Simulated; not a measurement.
**Cu started on an In site and Cu started on an In site, 3.84 Å apart on the ideal sites in bixbyite In2O3, 80 atoms, charge 0 (first site at 0.534, 0.500, 0.250 in fractions of the cell)**

All numbers come from an electronic-structure code (PAW, plane waves, no spin–orbit coupling) at the single k point (¼, ¼, ¼) without its symmetry partners. The atoms were relaxed with PBEsol in a fixed cell; other functionals are single points on those atoms unless said otherwise. The valence top and gap of the host come from its small cell on a dense mesh, with the band extrema sought between the mesh points, lined up by the mean potential, PBEsol gap 1.04 eV, r²SCAN gap 1.65 eV.

Cell: a = 10.161 Å, b = 10.161 Å, c = 10.161 Å, α = 90.00°, β = 90.00°, γ = 90.00°.

Nearest atoms after relaxation, from the placed atom (for vacancies from the middle of the vacant sites): O at 2.03 Å, O at 2.07 Å, O at 2.07 Å, O at 2.10 Å, O at 2.11 Å, O at 2.16 Å, In at 3.30 Å, In at 3.31 Å.

Chemical potentials μ are those of reference phases of the elements at zero temperature by the same functional (the usual solids, diamond for C, grey Sn, and the molecules H2, N2, O2, F2, Cl2, Br2 and S8).

```csv
functional,E(defect) − E(host) − Σ nμ + q·E_VBM (eV),monopole (eV),alignment (eV),formation energy at E_F = VBM (eV),moment (μB),"wall time, shared host"
PBEsol,7.86,0.00,0.00,7.86,4.0,6.1 s on NVIDIA GB200 (relaxation)
r²SCAN,7.96,0.00,0.00,7.96,4.0,6.4 s on NVIDIA GB200
```

r²SCAN one-electron levels near the gap (the ten most localised at most), from the host's valence top:

```tsv
level (eV)	spin	filling	atoms sharing it	element of the atom with most weight
-0.18	down	1.00	34.1	spread
-0.13	up	1.00	31.4	spread
-0.07	down	1.00	27.2	spread
-0.02	down	1.00	34.5	spread
0.04	up	1.00	11.2	Cu
0.13	up	1.00	10.9	O
1.07	down	0.00	5.9	Cu
1.26	down	0.00	7.0	Cu
1.54	down	0.00	3.6	Cu
1.74	down	0.00	6.2	Cu
```

PBEsol tends to spread a hole over several anions where a hybrid would trap it on one, and single points on PBEsol atoms lack that distortion.

All elements are taken at their own reference at once; growth conditions shift these energies, within the limits that competing phases set.

One k point and a cell of this size can leave errors of several tenths of an eV in such numbers.
